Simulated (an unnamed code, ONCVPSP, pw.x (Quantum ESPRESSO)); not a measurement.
## boron: does the ONCV potential hold in the solid?

boron (B), optimised norm-conserving Vanderbilt (ONCV), made with ONCVPSP 4.0.1 (PBE, scalar-relativistic). Core [He], reference 2s2 2p1. Waves: 2s: rc 1.50 bohr, ncon 4, nbas 7, qcut 4.7 1/bohr, 1 projector; 2p: rc 3.65 bohr, ncon 4, nbas 7, qcut 3.4 1/bohr, 2 projectors, debl 2 Ha; d scattering state at 0.11 Ha: rc 3.80 bohr, ncon 4, nbas 7, qcut 2.9 1/bohr, 2 projectors, debl 0.8 Ha. Local part: polynomial inside 1.15 bohr (lpopt 5, dvloc0 -1 Ha). Core correction: Teter function, fcfact 5.75, rcfact 1.5.

Crystal test: fcc B in pw.x 7.5, no spin, 18³ k-points, Fermi–Dirac smearing 0.01 Ry, cutoffs 95/380 Ry. The reference is all-electron LAPW (unnamed code) with the same functional, mesh and smearing; V0 and B0 come from Birch–Murnaghan fits to the pressures at five volumes. Errors are pseudo minus all-electron; Δ is the rms difference of the E(V) curves that follow from these fits, minima aligned, over ±6 % about the mean V0. Mesh and smearing are coarse, so the numbers serve the comparison and aren't converged zero-temperature values; the lattice is a test structure that the element need not adopt.

All-electron: a0 = 2.867 Å (V0 = 5.89 Å³/atom), B0 = 270.8 GPa.

**Question.** How far does the potential miss the all-electron equation of state?

**Answer.** converged, but broken (pressure over 100 GPa off). The pressure does not cross zero within the volumes sampled, so no fit is given. The largest radius (3.80 bohr) exceeds half the bond length (1.92 bohr), so the spheres overlap, which is one possible source of error among others. Note: ghosts flagged at negative energy: d at -393.5 eV; GHOST(+) flags only above 600 eV. A true bound ghost makes a file unfit for plane-wave use. A pressure error of this size marks a broken potential; the numbers have no physical meaning.

```json
{"V (Å³/atom)": "5.603", "P all-electron (GPa)": "14.83", "P pseudo (GPa)": "9918.73"}
{"V (Å³/atom)": "5.751", "P all-electron (GPa)": "6.76", "P pseudo (GPa)": "7640.39"}
{"V (Å³/atom)": "5.898", "P all-electron (GPa)": "-0.40", "P pseudo (GPa)": "6132.30"}
{"V (Å³/atom)": "6.045", "P all-electron (GPa)": "-6.74", "P pseudo (GPa)": "4617.30"}
{"V (Å³/atom)": "6.193", "P all-electron (GPa)": "-12.37", "P pseudo (GPa)": "2687.38"}
```

**Question.** At the middle volume, how do free energy and pressure move when the wave cutoff is lowered (ecutrho kept at four times it)?

**Answer.**

| cutoff (Ry) | shift of F (meV/atom) | shift of P (GPa) |
| --- | --- | --- |
| 43 | +8732.7 | -1222.90 |
| 57 | +545.5 | -80.92 |
| 76 | +120.0 | +20.17 |

The run at the middle volume (195 k-points, 10 iterations) took about 12 s on one core of a shared host (AMD EPYC 9R45 96-Core Processor, 96 threads, 376 GiB, load 70).
